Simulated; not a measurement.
The calculation used DFT PBE, scalar-relativistic, plane waves, PAW. All cells share a 420 eV cutoff and Γ-centred k meshes spaced at most about 0.3 Å⁻¹ (about 0.25 or finer for metals, 2π included). No spin polarisation.

Temperature and zero-point effects are left out.

Two forms of HfSnGeAu3 were relaxed alike.

A.

Space group P3m1 (No. 156). a = 4.544 Å, b = 4.544 Å, c = 8.281 Å, α = 90.00°, β = 90.00°, γ = 120.00°
```
atom  site  symmetry       x       y       z
  Hf    1a       3m.  0.0000  0.0000  0.5412
  Sn    1c       3m.  0.6667  0.3333  0.2826
  Ge    1c       3m.  0.6667  0.3333  0.8845
  Au    1a       3m.  0.0000  0.0000  0.1922
  Au    1b       3m.  0.3333  0.6667  0.4523
  Au    1a       3m.  0.0000  0.0000  0.8635
```

B.

Space group P3m1 (No. 156). a = 5.461 Å, b = 5.461 Å, c = 5.431 Å, α = 90.00°, β = 90.00°, γ = 120.00°
| atom | site | symmetry | x | y | z |
| --- | --- | --- | --- | --- | --- |
| Hf | 1a | 3m. | 0.0000 | 0.0000 | 0.7893 |
| Sn | 1c | 3m. | 0.6667 | 0.3333 | 0.0691 |
| Ge | 1a | 3m. | 0.0000 | 0.0000 | 0.2860 |
| Au | 3d | .m. | 0.4983 | 0.5017 | 0.5904 |

Question: Which is lower in energy, and by how much?

Answer: B is lower, by 65 meV/atom. A has space group P3m1 (No. 156), 24.7 Å³/atom and no gap on its mesh; B has space group P3m1 (No. 156), 23.4 Å³/atom and no gap. Counting Au, Hf or Sn atoms around Ge (for each partner element, those within 1.25 times its shortest distance or 1.15 times the sum of covalent radii, where it is the nearest in units of that sum or under 1.3; a plus sign parts groups by distance over the sum of covalent radii), A has Ge 3+1 and B has Ge 2+9. The denser one is the lower, and pressure would at first widen the difference. In A, around Hf lie 4 Au at 2.67–2.73 Å, 1 Au at 2.89 Å and 3 Sn at 3.39 Å; Sn is surrounded by 3 Au at 2.73 Å, 3 Au at 2.98 Å, 1 Ge at 3.30 Å and 3 Hf at 3.39 Å; Ge has 3 Au at 2.63 Å and 1 Sn at 3.30 Å; around Au on its first site lie 1 Au at 2.72 Å, 3 Sn at 2.73 Å, 1 Hf at 2.89 Å and 3 Au at 3.39 Å; 2 more sites not described. In B, Hf is surrounded by 2 Ge at 2.70–2.73 Å, 6 Au at 2.94 Å and 3 Sn at 3.50 Å; Sn is surrounded by 3 Au at 3.05 Å, 3 Au at 3.25 Å, 3 Ge at 3.37 Å and 3 Hf at 3.50 Å; Ge is surrounded by 2 Hf at 2.70–2.73 Å, 6 Au at 3.19 Å and 3 Sn at 3.37 Å; Au has 4 Au at 2.70–2.76 Å, 2 Hf at 2.94 Å, 1 Sn at 3.05 Å, 2 Ge at 3.19 Å and 1 Sn at 3.25 Å. Both come from invented guesses.

Spin–orbit coupling, which can matter for Au and Hf, is left out. Cells relaxed within their symmetry can be saddle points.
